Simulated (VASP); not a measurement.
## VASP 6.6.1 run: Mg2Sn

INCAR

```
LASPH = .TRUE.
SIGMA = 0.02
ISIF = 2
EDIFF = 1E-8
METAGGA = MS2
LREAL = .FALSE.
ISMEAR = -1
NELM = 53
NBANDS = 16
LCHARG = .FALSE.
ENCUT = 520
IBRION = -1
LWAVE = .FALSE.
NSW = 0
PREC = Accurate
```

KPOINTS

```
KPOINTS created by Atomic Simulation Environment
0
Gamma
6 6 6
0 0 0
```

POSCAR

```
Sn Mg
 1.0000000000000000
     0.0000000000000000    3.3799352820999999    3.4475339877000000
     3.3799352820999999    0.0000000000000000    3.4475339877000000
     3.3799352820999999    3.3799352820999999    0.0000000000000000
 Sn  Mg
   1   2
Cartesian
  0.0000000000000000  0.0000000000000000  0.0000000000000000
  1.6899676410499997  1.6899676410499997  1.7237669938500000
  5.0699029231499990  5.0699029231499990  5.1713009815500000
```

The recommended PBE PAW datasets give the neutral cell 18 valence electrons.

Command

```
mpirun -np 1 vasp_std
```

OSZICAR

```
N       E                     dE             d eps       ncg     rms          rms(c)
DAV:   1     0.797689555592E+02    0.79769E+02   -0.77979E+03   984   0.107E+03
DAV:   2    -0.132273998752E+02   -0.92996E+02   -0.90015E+02  1016   0.287E+02
DAV:   3    -0.205100823437E+02   -0.72827E+01   -0.72629E+01  1264   0.728E+01
DAV:   4    -0.206912777783E+02   -0.18120E+00   -0.18118E+00  1160   0.126E+01
DAV:   5    -0.206982682222E+02   -0.69904E-02   -0.69903E-02  1480   0.223E+00    0.687E+00
DAV:   6    -0.110769429697E+02    0.96213E+01   -0.56161E+00   960   0.281E+01    0.304E+00
DAV:   7    -0.110049837902E+02    0.71959E-01   -0.24822E-01  1288   0.624E+00    0.150E+00
DAV:   8    -0.110144208091E+02   -0.94370E-02   -0.43076E-02  1032   0.158E+00    0.639E-01
DAV:   9    -0.110168411929E+02   -0.24204E-02   -0.33714E-02  1040   0.232E+00    0.254E-01
DAV:  10    -0.110169929654E+02   -0.15177E-03   -0.22135E-03  1328   0.667E-01    0.380E-02
DAV:  11    -0.110169626023E+02    0.30363E-04   -0.19621E-04  1192   0.113E-01    0.282E-02
DAV:  12    -0.110170907506E+02   -0.12815E-03   -0.67783E-05  1088   0.102E-01    0.150E-02
DAV:  13    -0.110170606029E+02    0.30148E-04   -0.67263E-06  1344   0.347E-02    0.696E-03
DAV:  14    -0.110170343287E+02    0.26274E-04   -0.64429E-07  1144   0.782E-03    0.769E-04
DAV:  15    -0.110170311678E+02    0.31609E-05   -0.30554E-07  1144   0.454E-03    0.334E-04
DAV:  16    -0.110170312062E+02   -0.38319E-07   -0.39212E-08  1144   0.255E-03    0.136E-04
DAV:  17    -0.110170314234E+02   -0.21725E-06   -0.74856E-09   592   0.110E-03    0.850E-05
DAV:  18    -0.110170313012E+02    0.12217E-06   -0.79960E-10   584   0.338E-04    0.179E-05
DAV:  19    -0.110170312312E+02    0.70013E-07   -0.15043E-10   560   0.153E-04    0.133E-05
DAV:  20    -0.110170312148E+02    0.16458E-07   -0.78376E-11   576   0.123E-04    0.980E-06
DAV:  21    -0.110170312141E+02    0.70349E-09   -0.27927E-11   576   0.689E-05
   1 F= -.11017031E+02 E0= -.11016932E+02  d E =-.197624E-03
```

From OUTCAR

```
k-points           NKPTS =     30   k-points in BZ     NKDIM =     30   number of bands    NBANDS=     16

   NELECT =      18.0000    total number of electrons

   dimension x,y,z NGX =    36 NGY =   36 NGZ =   36
   dimension x,y,z NGXF=    72 NGYF=   72 NGZF=   72

  energy-cutoff  :      520.00
  volume of cell :       78.77
      direct lattice vectors                 reciprocal lattice vectors
     0.000000000  3.379935282  3.447533988    -0.147931827  0.147931827  0.145031203
     3.379935282  0.000000000  3.447533988     0.147931827 -0.147931827  0.145031203
     3.379935282  3.379935282  0.000000000     0.147931827  0.147931827 -0.145031203

 k-points in reciprocal lattice and weights: KPOINTS created by Atomic Simulation Env
   0.00000000  0.00000000  0.00000000       0.005
   0.16666667  0.00000000  0.00000000       0.037
   0.33333333  0.00000000  0.00000000       0.037
   0.50000000  0.00000000  0.00000000       0.019
   0.16666667  0.16666667  0.00000000       0.009
   0.33333333  0.16666667  0.00000000       0.037
   0.50000000  0.16666667  0.00000000       0.037
  -0.33333333  0.16666667  0.00000000       0.037
   ...

 E-fermi :   4.0195

 k-point     1 :       0.0000    0.0000    0.0000
  band No.  band energies     occupation
      1     -17.2043      2.00000
      2     -17.2043      2.00000
      3     -17.2023      2.00000
      4     -17.1649      2.00000
      5     -17.1618      2.00000
      6      -5.0218      2.00000
      7       3.9855      1.69159
      8       4.0774      0.10494
      9       4.0774      0.10455
     10       5.6278      0.00000
     11       6.2123      0.00000
     12       6.2123      0.00000
     13       6.3192      0.00000
     14       8.1933      0.00000
     15       9.4972      0.00000
     16       9.6806      0.00000

 k-point     2 :       0.1667    0.0000    0.0000
  band No.  band energies     occupation
      1     -17.2040      2.00000
      2     -17.2036      2.00000
      3     -17.2016      2.00000
      4     -17.1647      2.00000
      5     -17.1618      2.00000
      6      -4.7967      2.00000
      7       2.2278      2.00000
      8       3.7085      2.00000
      9       3.7894      1.99998
     10       5.5101      0.00000
     11       6.6559      0.00000
     12       6.6875      0.00000
     13       7.5552      0.00000
     14       8.4599      0.00000
     15       8.6008      0.00000
     16       9.0503      0.00000

 k-point     3 :       0.3333    0.0000    0.0000
  band No.  band energies     occupation
      1     -17.2036      2.00000
      2     -17.2021      2.00000
      3     -17.2001      2.00000
      4     -17.1643      2.00000
      5     -17.1616      2.00000
      6      -4.2000      2.00000
      7       0.2029      2.00000
      8       3.3016      2.00000
      9       3.4182      2.00000
     10       4.9869      0.00000
     11       6.5214      0.00000
     12       6.6121      0.00000
     13       8.3228      0.00000
     14       9.2922      0.00000
     15       9.3721      0.00000
     16       9.7636      0.00000

 ...

  Total       -0.4071215     -0.4071215     -0.8184816      0.0000000     -0.0000000      0.0000000
  in kB       -8.2809327     -8.2809327    -16.6480808      0.0000000     -0.0000000      0.0000000
  external PRESSURE =     -11.0699821 kB  Pullay stress =       0.0000000 kB

 POSITION                                       TOTAL-FORCE (eV/Angst)
 -----------------------------------------------------------------------------------
      0.00000      0.00000      0.00000        -0.000000      0.000000     -0.000000
      1.68997      1.68997      1.72377        -0.000000     -0.000000     -0.000000
      5.06990      5.06990      5.17130         0.000000      0.000000      0.000000
 -----------------------------------------------------------------------------------
    total drift:                               -0.000000      0.000000      0.000000

  FREE ENERGIE OF THE ION-ELECTRON SYSTEM (eV)
  ---------------------------------------------------
  free  energy   TOTEN  =       -11.0170312141 eV

  energy  without entropy=      -11.0168335900  energy(sigma->0) =      -11.01693240
```

It converged. Results: gap between bands v and c on the k mesh -0.19 eV (bands overlap: a metal); least direct gap on the k mesh 1.53 eV; pressure -1.1 GPa. Band v is the last that the valence electrons fill when counted band by band, and c is the next.

On sound settings PBE gives a gap of -0.29 eV on its mesh and a pressure of 0.0 GPa for the intended cell.

The run took about 2.1 min on one core of a shared host (Intel Xeon Platinum 8488C) and held 0.23 GiB at most.
